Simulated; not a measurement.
**WO2, rutile type: two electronic states of one cell**

Aim: solve WO2, rutile type (a borrowed structure type, volume estimated) from each of its saved states, at one geometry and mesh, and see which is lowest and how they differ.

All numbers below are computed with an electronic-structure code (DFT, r2SCAN, with U_eff = 1.79 eV on W d, plane waves, PAW).

### Step 1. The cell

It takes space group P4_2/mnm (No. 136, tetragonal). Conventional cell: a = 4.779 Å, b = 4.779 Å, c = 3.142 Å, α = 90.00°, β = 90.00°, γ = 90.00°. W (site symmetry mmm) has 6 O at 2.05 Å as nearest neighbours. Around O (site symmetry m2m) lie 3 W at 2.05 Å.

As a file:

```
CELL_PARAMETERS angstrom
4.77919 0.00000 0.00000
0.00000 4.77919 0.00000
0.00000 0.00000 3.14161
ATOMIC_POSITIONS crystal
W 0.00000 0.00000 0.00000
W 0.50000 0.50000 0.50000
O 0.30400 0.30400 0.00000
O 0.69600 0.69600 0.00000
O 0.80400 0.19600 0.50000
O 0.19600 0.80400 0.50000
```

The states: A, W1 up, W2 down (collinear spin); B, W1 down, W2 down (collinear spin). Each run reads its own saved solution as saved_state.

### Step 2. State A: the run

The input, input.yaml:

```yaml
crystal:
  lattice:
    - [4.77918879, 0.0, 0.0]
    - [0.0, 4.77918879, 0.0]
    - [0.0, 0.0, 3.14160776]
  symmetry: { detect: false, time_reversal: true }
  atoms:
    - { symbol: W, position: [0.0, 0.0, 0.0], spin: 2.0 }
    - { symbol: W, position: [0.5, 0.5, 0.5], spin: -2.0 }
    - { symbol: O, position: [0.304, 0.304, 0.0] }
    - { symbol: O, position: [0.696, 0.696, 0.0] }
    - { symbol: O, position: [0.804, 0.196, 0.5] }
    - { symbol: O, position: [0.196, 0.804, 0.5] }
kpoints:
  mp_grid: { grid: [5, 5, 8], shift: [0, 0, 0] }
magnetization:
  spin_polarized: true
scf:
  occupations: { method: fermi_dirac, width: 0.0173 }
  lower_state_search: "off"
  max_iter: 200
hamiltonian:
  pseudopotentials: { kind: paw }
  xc: r2scan
  hubbard:
    projectors: all-electron-ortho-atomic
    sites: [{ species: W, l: d, u_eff: 1.79 }]
basis:
  ecutwfc: 500
  fft_grid_basis: typed
output:
  forces: true
  stress: true
  eigenvalues: true
  bader: true
  populations: true
  elf: true
  write_potential: true
  volumetric_format: npy
  dos:
    e_range: [-12, 8]
    de: 0.05
    projected: { site_lists: { O: [O], W: [W] } }
checkpoint:
  read: saved_state
```

### Step 4. State B: the run

Edit input.yaml of step 2 so:

```diff
@@ -5,3 +5,2 @@
     - [0.0, 0.0, 3.14160776]
-  symmetry: { detect: false, time_reversal: true }
   atoms:
@@ -15,2 +14,16 @@
   mp_grid: { grid: [5, 5, 8], shift: [0, 0, 0] }
+  band_path:
+    path:
+      - [0.0, 0.0, 0.0]
+      - [0.0, 0.5, 0.0]
+      - [0.5, 0.5, 0.0]
+      - [0.0, 0.0, 0.0]
+      - [0.0, 0.0, 0.5]
+      - [0.0, 0.5, 0.5]
+      - [0.5, 0.5, 0.5]
+      - [0.0, 0.0, 0.5]
+      - [0.0, 0.5, 0.0]
+      - [0.0, 0.5, 0.5]
+      - [0.5, 0.5, 0.0]
+    npoints: 6
 magnetization:
```

(Steps that only read results are left out.)

What does the calculation give? Wanted: for each run, free energy; largest site moment; size of the net moment; gap; pressure; largest force.

**Answer**, as computed:

| state | free energy (meV/atom) | largest site moment (μB) | size of the net moment (μB/cell) | gap (eV) | pressure (GPa) | largest force (eV/Å) | SCF cycles |
| --- | --- | --- | --- | --- | --- | --- | --- |
| A | 55.4 | 1.49 | 0.00 | metal | -4.5 | 0.60 | 15 |
| B | 0.0 | 1.81 | 4.00 | half-metal | -5.2 | 0.38 | 12 |

**Reading.** State B lies lowest, 55.4 meV per atom under state A. They differ in kind: A is a metal, B is a half-metal. Spin-orbit coupling, left out here, can change that for 5d elements. At the same volume their pressures differ by 0.6 GPa. Every run converged, so convergence alone does not show that a state is the lowest.

Time and hardware: of two timed runs behind this (inputs of 6 atoms), the shorter needed 1.7 min of wall time and the longer 4.4 min, on one thread (processor not recorded). The program was a development build.
